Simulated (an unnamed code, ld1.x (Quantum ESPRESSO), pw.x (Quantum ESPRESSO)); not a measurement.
vanadium: does the RRKJ potential hold in the solid?

V (Z = 23), norm-conserving RRKJ (Kleinman–Bylander form), made with ld1.x (Quantum ESPRESSO) 7.5 (PBEsol, scalar-relativistic). Core [Ne] 3s2, reference 3p6 3d3 4s2 4p0. Waves: 3p (bound): rc 1.20 bohr; 3d (bound): rc 1.20 bohr; 4s (bound): rc 3.05 bohr. Local part: the s channel. Core correction: Bessel-smoothed model core, default radius (core density twice the valence density).

Atomic tests: cutoffs needed: 100 Ry and 140 Ry (the cutoffs (Ry, on a coarse ladder) from which the occupation-weighted sum of valence levels, in a spherical-Bessel basis at the reference potential, stays within 10 and 1 mRy of its value at 400 Ry); ghost test: no extra level below or beside the all-electron valence levels (p, d, s, f tested) (spherical-Bessel basis up to 400 Ry, 20 bohr box); configuration tests: 1 of 7 tests not solved or not reliable.

Crystal test: fcc V in pw.x 7.5, no spin, 15³ k-points, Fermi–Dirac smearing 0.01 Ry, cutoffs 170/680 Ry. The reference is all-electron LAPW (unnamed code) with the same functional, mesh and smearing; V0 and B0 come from Birch–Murnaghan fits to the pressures at five volumes. Errors are pseudo minus all-electron; Δ is the rms difference of the E(V) curves that follow from these fits, minima aligned, over ±6 % about the mean V0. Mesh and smearing are coarse, so the numbers serve the comparison and aren't converged zero-temperature values; the lattice is a test structure that the element need not adopt.

All-electron: a0 = 3.773 Å (V0 = 13.42 Å³/atom), B0 = 187.5 GPa.

Task: How far does the potential miss the all-electron equation of state?

Result: mean pressure error (GPa): +44.63. The pressure does not cross zero within the volumes sampled, so no fit is given. The largest radius (3.05 bohr) exceeds half the bond length (2.52 bohr), so the spheres overlap, which is one possible source of error among others. This is a poor potential for the solid. Atomic configuration tests: 1 of 7 tests not solved or not reliable.

```json
{"V (Å³/atom)": "12.769", "P all-electron (GPa)": "10.32", "P pseudo (GPa)": "60.20"}
{"V (Å³/atom)": "13.105", "P all-electron (GPa)": "4.72", "P pseudo (GPa)": "51.76"}
{"V (Å³/atom)": "13.441", "P all-electron (GPa)": "-0.24", "P pseudo (GPa)": "44.19"}
{"V (Å³/atom)": "13.777", "P all-electron (GPa)": "-4.64", "P pseudo (GPa)": "37.37"}
{"V (Å³/atom)": "14.113", "P all-electron (GPa)": "-8.53", "P pseudo (GPa)": "31.26"}
```

Task: At the middle volume, how do free energy and pressure move when the wave cutoff is lowered (ecutrho kept at four times it)?

Result:

```csv
cutoff (Ry),shift of F (meV/atom),shift of P (GPa)
76,+1983.9,-113.50
102,+24.1,-6.27
136,+9.3,-0.32
```

The run at the middle volume (120 k-points, 6 iterations) took about 54 s on one core of a shared host (Intel(R) Xeon(R) 6975P-C, 192 threads, 378 GiB, load 161).
